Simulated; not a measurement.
All numbers below come from DFT PBE, scalar-relativistic, plane waves, PAW, and for the lanthanide a 4f-in-core norm-conserving potential. Settings: cutoff 630 eV, Γ-centred meshes spaced at most about 0.3 Å⁻¹, and about 0.25 Å⁻¹ or finer for metals (2π included), Gaussian smearing. Collinear spin in cells that started with moments and kept them past the coarse steps, no spin elsewhere.

These are static total energies at zero pressure. All come from trial cells, and lower structures may exist.

Question: Which of these relaxed structures of DyPdBr3 is the lowest in energy?
A.

```
CELL_PARAMETERS angstrom
5.53831 0.00000 0.00000
0.00000 5.53831 0.00000
0.00000 0.00000 5.53831
ATOMIC_POSITIONS crystal
Dy 0.50000 0.50000 0.50000
Pd 0.00000 0.00000 0.00000
Br 0.00000 0.50000 0.50000
Br 0.50000 0.00000 0.50000
Br 0.50000 0.50000 0.00000
```

B.

```
CELL_PARAMETERS angstrom
5.57441 0.00000 0.00000
0.00000 5.57441 0.00000
0.00000 0.00000 5.56544
ATOMIC_POSITIONS crystal
Dy 0.00000 0.00000 0.50000
Pd 0.50000 0.50000 0.50000
Br 0.00000 0.50000 0.50000
Br 0.50000 0.00000 0.50000
Br 0.00000 0.00000 0.00000
```

C.

```
CELL_PARAMETERS angstrom
5.14972 0.00000 0.00000
0.00000 5.14972 0.00000
0.00000 0.00000 5.14972
ATOMIC_POSITIONS crystal
Dy 0.00000 0.00000 0.00000
Pd 0.50000 0.50000 0.50000
Br 0.50000 0.50000 0.00000
Br 0.00000 0.50000 0.50000
Br 0.50000 0.00000 0.50000
```

Answer: B. It has space group P4/mmm (No. 123); the next, A, with the cubic perovskite type, space group Pm-3m (No. 221), lies 213 meV/atom higher. Counting Br atoms around Dy and Pd (those within 1.25 times the shortest such distance or 1.15 times the sum of covalent radii, 1.27 where that leaves under three; the shortest distance is added where it exceeds 1.18 times the sum of covalent radii), the lowest has Dy 6, Pd 4 and the next has Dy 6, Pd 12 from 3.9 Å.

Cells relaxed within their symmetry can be saddle points. Some structure types and database cells were kept out of the candidates from the start, so a known form may be missing.

The lanthanide is trivalent by construction, without f bands, f moments or other valences.

Time and hardware: 3 of the runs behind this (PBE cell relaxation; inputs of 5 atoms) took 40 s to 6 min of wall time each, on one thread of Arm Neoverse V2. Launch command: `dft run input.yaml --threads 1 --pin off --max-ram 2560MiB --backend cpu --events-out ev --progress --plain --runs-dir out`. The hosts were shared, so the times are rough. The program was a development build.
